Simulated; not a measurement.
**Notes on NbCu3Se4**

```
Cu Nb Se
1.0
     5.79283    0.00000    0.00000
     0.00000    5.79283    0.00000
     0.00000    0.00000    5.79283
Cu Nb Se
3 1 4
Direct
  0.50000 0.00000 0.00000
  0.00000 0.50000 0.00000
  0.00000 0.00000 0.50000
  0.00000 0.00000 0.00000
  0.24260 0.24260 0.24260
  0.24260 0.75740 0.75740
  0.75740 0.75740 0.24260
  0.75740 0.24260 0.75740
```

Level: r2SCAN, no spin polarisation; 500 eV; 5×5×5 Γ-centred mesh; fermi-dirac occupations (width 0.1 eV); the program, fixed geometry.

- Contacts: Nb–Se at 2.43 Å: least valence density 0.63 e/Å³ and ELF 0.49 there. Cu–Se at 2.48 Å: least valence density 0.39 e/Å³ and ELF 0.24 there. Cu–Nb at 2.90 Å: least valence density 0.22 e/Å³ and ELF 0.23 there. These are pseudo-fields; inside the PAW spheres they differ from the all-electron ones.
- Electronic structure: The gap is 1.57 eV, indirect (the least direct gap found is 2.03 eV). A semilocal functional usually gives too small a gap.
- Stress: The pressure is -1.7 GPa (compression positive), so with the atoms held at these fractions the cell would first shrink.
- Forces: The largest is on Se5 (and as large on other atoms): 0.19 eV/Å, components (0.11, 0.11, 0.11). It makes 180° with the line to a nearest neighbour, Nb4 at 2.43 Å, pointing away from it.
- Formation energy: -0.60 eV an atom against the elements' usual phases (free molecules for gases, crystals otherwise, with no correction for O₂ or N₂), so it is bound against them; other compounds may still compete. Relaxing would lower it.

Origin: a known structure type with other elements, at an estimated volume, so it need not be a known compound. Caveats: the mesh misses a band edge that the path finds.

Run time: the run behind this (8 atoms in its input) took 2.7 min of wall time on one thread of Intel Xeon Platinum 8488C (Sapphire Rapids). Launch command: `dft run input.yaml --threads 1 --pin off --max-ram 2560MiB --backend cpu --events-out ev --progress --plain --runs-dir out`. The host was shared, so the time is rough. The program was a development build.
